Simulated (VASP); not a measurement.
The system is NdN.

```xyz
2
Lattice="0.0000 2.5660 2.5660 2.5660 0.0000 2.5660 2.5660 2.5660 0.0000" Properties=species:S:1:pos:R:3 pbc="T T T"
Nd    2.5660    2.5660    2.5660
N     0.0000    0.0000    0.0000
```

The cell comes from a database or a generator and needn't be the stable form of this composition.

Base run:

- Program: VASP 6.6.1
- Functional: AM05
- Potentials or basis: VASP PAW PBE potentials, release 64 (Nd, N)
- Cutoff: 520 eV
- k mesh: 7 × 7 × 7
- Occupations: fermi-dirac, width 0.05 eV
- Spin: collinear spin, ferromagnetic start
- Starting moments: [3.0, 0.0] μB

Its results: pressure -11.0 GPa; net moment 3.00 μB per cell; site moments Nd +2.87; N -0.21 μB.

**Question.** After a change of settings the same cell gave: pressure -9.0 GPa; net moment 2.98 μB per cell; site moments Nd +2.83; N -0.16 μB. Which change was it?
A. functional from AM05 to SCAN
B. functional from AM05 to RPBE
C. functional from AM05 to PBEsol
D. functional from AM05 to LDA

**Answer.** C.

Caveats: the magnetic or orbital state may not be the lowest; the PAW data sets were made with another functional, which shifts forces and pressure a little.

Time and hardware: 11 timed runs behind this (inputs of 2 atoms) needed 2.5 to 9.7 min of wall time each (median 3.2 min), on one MPI rank of Intel Xeon Platinum 8375C (Ice Lake). Among them: AM05 band structure, 2.5 min; SCAN band structure, 9.5 min. This isn't a like-for-like benchmark. The hosts were shared, so the times are rough.
